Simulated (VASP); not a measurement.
## VASP 6.6.1 run: Rb$_{2}$Te

INCAR

```
ENCUT = 520
PREC = Accurate
ISMEAR = -1
LASPH = .TRUE.
GGA = ZZ
LREAL = .FALSE.
NSW = 0
LWAVE = .FALSE.
NBANDS = 19
LCHARG = .FALSE.
SIGMA = 0.02
NELM = 68
EDIFF = 1E-7
IBRION = -1
ISIF = 2
```

KPOINTS

```
KPOINTS created by Atomic Simulation Environment
0
Gamma
6 6 6
0 0 0
```

POSCAR

```
Te Rb
 1.0000000000000000
     0.0000000000000000    4.3193588922000004    4.3193588922000004
     4.3193588922000004    0.0000000000000000    4.3193588922000004
     4.3193588922000004    4.3193588922000004    0.0000000000000000
 Te  Rb
   1   2
Cartesian
  0.0000000000000000  0.0000000000000000  0.0000000000000000
  2.1596794460999997  2.1596794460999997  2.1596794460999997
  6.4790383383000005  6.4790383383000005  6.4790383383000005
```

The recommended PBE PAW datasets give the neutral cell 24 valence electrons.

Command

```
mpirun -np 1 vasp_std
```

Problem. How does this run end, and what does it give?

Solution. VASP stopped before the first electronic step.

Standard output (part)

```
POSCAR found type information on POSCAR TeRb
 POSCAR found :  2 types and       3 ions
|     EEEEEEE  RRRRRR   RRRRRR   OOOOOOO  RRRRRR      ###     ###     ###     |
|     E        R     R  R     R  O     O  R     R     ###     ###     ###     |
|     E        R     R  R     R  O     O  R     R     ###     ###     ###     |
|     EEEEE    RRRRRR   RRRRRR   O     O  RRRRRR       #       #       #      |
|     E        R    R   R    R   O     O  R    R      ###     ###     ###     |
|     EEEEEEE  R     R  R     R  OOOOOOO  R     R     ###     ###     ###     |
|     Error: One of the selected functionals does not exist.                  |
|       ---->  I REFUSE TO CONTINUE WITH THIS SICK JOB ... BYE!!! <----       |
```

The fault: unknown functional word.

The VASP run behind this (3 atoms in its input) lasted 0.7 s of wall time on one MPI rank of Intel Xeon Platinum 8488C. The host was shared, so the time is rough.
